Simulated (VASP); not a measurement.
# NbN in VASP: work function with PBE

Aim: the work function of NbN with PBE.

All numbers are computed with VASP 6.6.1; they aren't measurements. Logs are shortened: lines on timing, memory, paths and dates and some standing lists are left out, and cuts for length are marked.

### 1 The slab as given

The cell holds a slab with vacuum, 8 atoms: a = 3.104 Å, b = 3.104 Å, c = 20.585 Å, α = 90.00°, β = 90.00°, γ = 90.00°.

The cell was built by a generator and needn't be a form met in nature.

### 2 Work function, PBE

The input, INCAR:

```
PREC = Accurate
ENCUT = 520
EDIFF = 1E-6
ISMEAR = 1
SIGMA = 0.1
LREAL = False
LASPH = True
NELM = 60
ALGO = Fast
ISIF = 2
LWAVE = False
LCHARG = True
LDIPOL = True
IDIPOL = 3
DIPOL = 0.5 0.5 0.500
GGA = PE
LVHAR = True
LVACPOTAV = True
KPAR = 2
```

The input, KPOINTS:

```
regular mesh
0
Gamma
  12 12 1
```

The input, POSCAR:

```
NbN                                     
1.0
    3.1041988000      0.0000000000      0.0000000000
    0.0000000000      3.1041988000      0.0000000000
    0.0000000000      0.0000000000     20.5850000000
  Nb              N             
     4     4
Direct
     0.0000000000000000    0.0000000000000000    0.3452137640678675
     0.5000000000000000    0.5000000000000000    0.4401927269761241
     0.0000000000000000    0.0000000000000000    0.5598072730238758
     0.5000000000000000    0.5000000000000000    0.6547862359321323
     0.5000000000000000    0.5000000000000000    0.3290347967488724
     0.0000000000000000    0.0000000000000000    0.4484275542580744
     0.5000000000000000    0.5000000000000000    0.5515724457419254
     0.0000000000000000    0.0000000000000000    0.6709652032511275
```

Potentials or basis: VASP PAW PBE potentials, release 64 (Nb_sv, N).

On the command line:

```console
> cat potpaw_PBE.64/Nb_sv/POTCAR potpaw_PBE.64/N/POTCAR > POTCAR
> mpirun -np 2 vasp_std > vasp.out
```

OUTCAR:

```text
PREC = Accurate
   ENCUT = 520
   EDIFF = 1E-6
   ISMEAR = 1
   LREAL = False
   LASPH = True
   NELM = 60
   ISIF = 2
   GGA = PE

 ion  position               nearest neighbor table
   1  0.000  0.000  0.345-   6 2.12   5 2.22   5 2.22   5 2.22   5 2.22   2 2.94   2 2.94   2 2.94
                             2 2.94
   2  0.500  0.500  0.440-   6 2.20   6 2.20   6 2.20   6 2.20   5 2.29   7 2.29   1 2.94   1 2.94
                             1 2.94   1 2.94
   3  0.000  0.000  0.560-   7 2.20   7 2.20   7 2.20   7 2.20   8 2.29   6 2.29   4 2.94   4 2.94
                             4 2.94   4 2.94
   4  0.500  0.500  0.655-   7 2.12   8 2.22   8 2.22   8 2.22   8 2.22   3 2.94   3 2.94   3 2.94
                             3 2.94
   5  0.500  0.500  0.329-   1 2.22   1 2.22   1 2.22   1 2.22   2 2.29
   6  0.000  0.000  0.448-   1 2.12   2 2.20   2 2.20   2 2.20   2 2.20   3 2.29
   7  0.500  0.500  0.552-   4 2.12   3 2.20   3 2.20   3 2.20   3 2.20   2 2.29
   8  0.000  0.000  0.671-   4 2.22   4 2.22   4 2.22   4 2.22   3 2.29

  LATTYP: Found a simple tetragonal cell.
 ALAT       =     3.1041988000
 C/A-ratio  =     6.6313407505

  Lattice vectors:

 A1 = (   3.1041988000,   0.0000000000,   0.0000000000)
 A2 = (   0.0000000000,   3.1041988000,   0.0000000000)
 A3 = (   0.0000000000,   0.0000000000,  20.5850000000)

Analysis of symmetry for initial positions (statically):
=====================================================================
 Subroutine PRICEL returns:
 Original cell was already a primitive cell.

 Routine SETGRP: Setting up the symmetry group for a
 simple tetragonal supercell.

 Subroutine GETGRP returns: Found 16 space group operations
 (whereof  8 operations were pure point group operations)
 out of a pool of 16 trial point group operations.

The static configuration has the point symmetry C_4v.
 The point group associated with its full space group is D_4h.

Analysis of symmetry for dynamics (positions and initial velocities):
=====================================================================
 Subroutine PRICEL returns:
 Original cell was already a primitive cell.

 Routine SETGRP: Setting up the symmetry group for a
 simple tetragonal supercell.

 Subroutine GETGRP returns: Found 16 space group operations
 (whereof  8 operations were pure point group operations)
 out of a pool of 16 trial point group operations.

The dynamic configuration has the point symmetry C_4v.
 The point group associated with its full space group is D_4h.

 Subroutine INISYM returns: Found 16 space group operations
 (whereof  8 operations are pure point group operations),
 and found     1 'primitive' translations

----------------------------------------------------------------------------------------

                                     Primitive cell

  volume of cell :     198.3581

  direct lattice vectors                    reciprocal lattice vectors
     3.104198800  0.000000000  0.000000000     0.322144316  0.000000000  0.000000000
     0.000000000  3.104198800  0.000000000     0.000000000  0.322144316  0.000000000
     0.000000000  0.000000000 20.585000000     0.000000000  0.000000000  0.048579062

  length of vectors
     3.104198800  3.104198800 20.585000000     0.322144316  0.322144316  0.048579062

  position of ions in fractional coordinates (direct lattice)
     0.000000000  0.000000000  0.345213764
     0.500000000  0.500000000  0.440192727
     0.000000000  0.000000000  0.559807273
     0.500000000  0.500000000  0.654786236
     0.500000000  0.500000000  0.329034797
     0.000000000  0.000000000  0.448427554
     0.500000000  0.500000000  0.551572446
     0.000000000  0.000000000  0.670965203

  ion indices of the primitive-cell ions
   primitive index   ion index
                 1           1
                 2           2
                 3           3
                 4           4
                 5           5
                 6           6
                 7           7
                 8           8

----------------------------------------------------------------------------------------

 KPOINTS: regular mesh

Automatic generation of k-mesh.
 Grid dimensions read from file:
 generate k-points for:   12   12    1

 Generating k-lattice:

  Cartesian coordinates                     Fractional coordinates (reciprocal lattice)
     0.026845360  0.000000000  0.000000000     0.083333333  0.000000000  0.000000000
     0.000000000  0.026845360  0.000000000     0.000000000  0.083333333  0.000000000
     0.000000000  0.000000000  0.048579062     0.000000000  0.000000000  1.000000000

  Length of vectors
     0.026845360  0.026845360  0.048579062

  Shift w.r.t. Gamma in fractional coordinates (k-lattice)
     0.000000000  0.000000000  0.000000000

 Subroutine IBZKPT returns following result:
 ===========================================

 Found     28 irreducible k-points:

 Following reciprocal coordinates:
            Coordinates               Weight
  0.000000  0.000000  0.000000      1.000000
  0.083333  0.000000  0.000000      4.000000
  0.166667  0.000000  0.000000      4.000000
  0.250000  0.000000  0.000000      4.000000
  0.333333  0.000000  0.000000      4.000000
  0.416667  0.000000  0.000000      4.000000
[... 16 lines left out ...]
  0.333333  0.333333  0.000000      4.000000
  0.416667  0.333333  0.000000      8.000000
 [... further k-points ...]
   k-points           NKPTS =     28   k-points in BZ     NKDIM =     28   number of bands    NBANDS=     43
   number of dos      NEDOS =    301   number of ions     NIONS =      8
   total plane-waves  NPLWV =  92160
   dimension x,y,z NGX =    24 NGY =   24 NGZ =  160
   dimension x,y,z NGXF=    48 NGYF=   48 NGZF=  320
   ions per type =               4   4
   NGX,Y,Z   is equivalent  to a cutoff of  12.85, 12.85, 12.92 a.u.
   NGXF,Y,Z  is equivalent  to a cutoff of  25.71, 25.71, 25.84 a.u.
 SYSTEM =  unknown system
   PREC   = accura    normal or accurate (medium, high low for compatibility)
   ISTART =      0    job   : 0-new  1-cont  2-samecut
   ICHARG =      2    charge: 1-file 2-atom 10-const
   ISPIN  =      1    spin polarized calculation?
   LNONCOLLINEAR =      F non collinear calculations
   LSORBIT =      F    spin-orbit coupling
   LASPH  =      T    aspherical Exc in radial PAW
   ENCUT  =  520.0 eV  38.22 Ry    6.18 a.u.   5.77  5.77 38.27*2*pi/ulx,y,z
   NELM   =     60;   NELMIN=  2; NELMDL= -5     # of ELM steps
   EDIFF  = 0.1E-05   stopping-criterion for ELM
   LREAL  =      F    real-space projection
   EDIFFG = 0.1E-04   stopping-criterion for IOM
   NSW    =      0    number of steps for IOM
   IBRION =     -1    ionic relax: 0-MD 1-quasi-New 2-CG
   NFREE  =      0    steps in history (QN), initial steepest desc. (CG)
   ISIF   =      2    stress and relaxation
   ISYM   =      2    0-nonsym 1-usesym 2-fastsym
   POTIM  = 0.5000    time-step for ionic-motion
   TEBEG  =    0.0;   TEEND  =   0.0 temperature during run
   PSTRESS=    0.0 pullay stress
   NELECT =      72.0000    total number of electrons
   NUPDOWN=      -1.0000    fix difference up-down
   EMIN   =  10.00;   EMAX   =-10.00  energy-range for DOS
   EFERMI =   0.00;   METHOD = LEGACY
   ISMEAR =     1;   SIGMA  =   0.10  broadening in eV -4-tet -1-fermi 0-gaus
   EFERMI_NEDOS =   21; number of points for ismear=-14 and -15
   IALGO  =     68    algorithm
   IMIX   =      4    mixing-type and parameters
     AMIX     =   0.40;   BMIX     =  1.00
     AMIX_MAG =   1.60;   BMIX_MAG =  1.00
  volume/ion in A,a.u.               =      24.79       167.32
  Fermi-wavevector in a.u.,A,eV,Ry     =   1.167801  2.206825 18.555085  1.363760
  Thomas-Fermi vector in A             =   2.304297
   LORBIT       =      0    0 simple, 1 ext, 2 COOP (PROOUT), +10 PAW based schemes
   GGA     = PE    functional components
   LHFCALC =     F    Hartree Fock is set to
   AEXX    =    0.0000 exact exchange contribution
   IVDW    =     0    specifies the selected vdW correction
   LEPSILON=     F    determine dielectric tensor
   LRPA    =     F    only Hartree local field effects (RPA)
 non-spin polarized calculation
 RMM-DIIS sequential band-by-band and
 Methfessel and Paxton  Order N= 1 SIGMA  =   0.10
  energy-cutoff  :      520.00
  volume of cell :      198.36
 maximum number of plane-waves:      5368
 NGX is ok and might be reduce to    24
   NGX = 11   NGY = 11   NGZ = 77

 dipolmoment           0.000000      0.000000      0.000000 electrons x Angstroem

 number of electron      71.9999997 magnetization

 dipolmoment           0.000000      0.000000     -0.000000 electrons x Angstroem

 Free energy of the ion-electron system (eV)
  ---------------------------------------------------
  ext. energy  EPLUGINS =         0.00000000
  ---------------------------------------------------
  free energy    TOTEN  =       -81.17282191 eV

  energy without entropy =      -81.17542686  energy(sigma->0) =      -81.17369022

 E-fermi :   4.0233     XC(G=0):  -6.6257

 val. band max:        3.9890853060   @ k =   0.0000   0.0000   0.0000
 cond. band min:       4.0259954325   @ k =   0.0000   0.0000   0.0000
 fundamental gap:      0.0369101265
 Fermi energy:         4.0233114461

 k-point     1 :       0.0000    0.0000    0.0000
  band No.  band energies     occupation
      1     -52.1102      2.00000
      2     -52.0901      2.00000
      3     -51.9448      2.00000
      4     -51.9218      2.00000
      5     -28.5158      2.00000
      6     -28.4118      2.00000
[... 35 lines left out ...]
     42       4.2487     -0.00648
     43       4.5027     -0.00000

 k-point     2 :       0.0833    0.0000    0.0000
  band No.  band energies     occupation
      1     -52.1041      2.00000
      2     -52.0846      2.00000
      3     -51.9442      2.00000
      4     -51.9219      2.00000
      5     -28.5076      2.00000
      6     -28.4246      2.00000
[... 1004 lines left out ...]
 k-point    24 :       0.4167    0.3333    0.0000
  band No.  band energies     occupation
      1     -51.9549      2.00000
      2     -51.9533      2.00000
      3     -51.9305      2.00000
      4     -51.9264      2.00000
      5     -28.5845      2.00000
      6     -28.5837      2.00000
[... 35 lines left out ...]
     42       6.5986      0.00000
     43       6.7643      0.00000

 [... further k-points ...]

------------------------ aborting loop because EDIFF is reached ----------------------------------------

  FORCE on cell =-STRESS in cart. coord.  units (eV):
  Direction    XX          YY          ZZ          XY          YZ          ZX
  --------------------------------------------------------------------------------------
  -------------------------------------------------------------------------------------
  Total       -6.0242144     -6.0242144     -0.1297021      0.0000000      0.0000000     -0.0000000
  in kB      -48.6587646    -48.6587646     -1.0476292      0.0000000      0.0000000     -0.0000000
  external PRESSURE =     -32.7883861 kB  Pullay stress =       0.0000000 kB

 VOLUME and BASIS-vectors are now :
 -----------------------------------------------------------------------------
  energy-cutoff  :      520.00
  volume of cell :      198.36
      direct lattice vectors                 reciprocal lattice vectors
     3.104198800  0.000000000  0.000000000     0.322144316  0.000000000  0.000000000
     0.000000000  3.104198800  0.000000000     0.000000000  0.322144316  0.000000000
     0.000000000  0.000000000 20.585000000     0.000000000  0.000000000  0.048579062

 POSITION                                       TOTAL-FORCE (eV/Angst)
 -----------------------------------------------------------------------------------
      0.00000      0.00000      7.10623         0.000000      0.000000     -0.002695
      1.55210      1.55210      9.06137        -0.000000      0.000000      0.000905
      0.00000      0.00000     11.52363         0.000000     -0.000000     -0.000905
      1.55210      1.55210     13.47877         0.000000     -0.000000      0.002695
      1.55210      1.55210      6.77318         0.000000     -0.000000     -0.005561
      0.00000      0.00000      9.23088        -0.000000      0.000000      0.001402
      1.55210      1.55210     11.35412         0.000000      0.000000     -0.001402
      0.00000      0.00000     13.81182         0.000000     -0.000000      0.005561
 -----------------------------------------------------------------------------------
    total drift:                                0.000000     -0.000000      0.000000

  FREE ENERGIE OF THE ION-ELECTRON SYSTEM (eV)
  ---------------------------------------------------
  free  energy   TOTEN  =       -81.1728219058 eV

  energy  without entropy=      -81.1754268553  energy(sigma->0) =      -81.17369022

 vacuum level on the upper side and lower side of the slab         7.231         7.231
```

Wall time 4 min (2 MPI ranks of Intel Xeon 6975P-C (Granite Rapids), shared host); peak memory 0.4 GiB.

Results:

```yaml
Free_energy: -81.1728 eV
Largest_force: 0.006 eV/Å
Band_gap_on_the_k_mesh: none (metal or under the smearing width)
Work_function_of_the_upper_face: 3.21 eV
Work_function_of_the_lower_face: 3.21 eV
```

Forces in eV/Å, atoms in the order of the input:
```
Nb   0.000  0.000 -0.003
Nb   0.000  0.000  0.001
Nb   0.000  0.000 -0.001
Nb   0.000  0.000  0.003
N    0.000  0.000 -0.006
N    0.000  0.000  0.001
N    0.000  0.000 -0.001
N    0.000  0.000  0.006
```

Levels at points of the mesh, in eV from the Fermi level:
```
           k point  band 32  band 33  band 34  band 35  band 36  band 37  band 38  band 39  band 40  band 41
(0.00, 0.00, 0.00)    -2.79    -2.75    -2.75    -2.38    -1.83    -1.25    -1.25    -0.03    -0.03     0.00
(0.50, 0.00, 0.00)    -4.97     0.36     0.36     0.80     0.81     1.45     1.45     1.49     1.58     1.67
(0.50, 0.50, 0.00)    -4.03    -3.41    -3.41    -2.11    -2.11     1.80     1.80     2.39     2.39     3.09
```
